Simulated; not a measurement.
SiO2 and its competing phases

These are results of DFT PBE, scalar-relativistic, plane waves, PAW, not measurements. All cells share a 420 eV cutoff and Γ-centred k meshes spaced at most about 0.3 Å⁻¹ (2π included). No spin polarisation.

The zero of energy is the elements' standard structures at the same level (O₂ as a molecule); no fitted shifts are applied.

Temperature and zero-point effects are left out. No dispersion correction is applied, so the spacing and binding between layers, chains or molecules are poorly described (R-3m), and this can change margins and order among such cells.

The competitors are the elements and 3 reference phases of this chemical system (from databases or known types: Si3O, SiO, SiO2), relaxed at the same level; some compounds that the Crystallography Open Database lists (SiO3) aren't among them, so the margin is a lower bound.

The candidate was reached from: ordered vacancies on the cation sites of rock salt.

```
CELL_PARAMETERS angstrom
1.34931 0.77902 5.45643
-1.34931 0.77902 5.45643
0.00000 -1.55804 5.45643
ATOMIC_POSITIONS crystal
Si 0.00000 0.00000 0.00000
O 0.27740 0.27740 0.27740
O 0.72260 0.72260 0.72260
```

Question: Where does it stand against these competitors?

Answer: Not the lowest form: another structure of the same formula lies lower. Its formation energy is -2.469 eV/atom. The lowest competing phase at this composition is this:

| phase | space group | source | share of atoms | ΔE_f (eV/atom) |
| --- | --- | --- | --- | --- |
| SiO2 | I-42d (No. 122) | COD | 1.0000 | -2.786 |

The candidate lies 0.32 eV/atom above this phase. Its margin to the true hull is at least that. The candidate matches no cell in the subsets of the Crystallography Open Database and the Materials Project at hand. The margin is far too high for a likely synthesis. It has the cadmium chloride type.
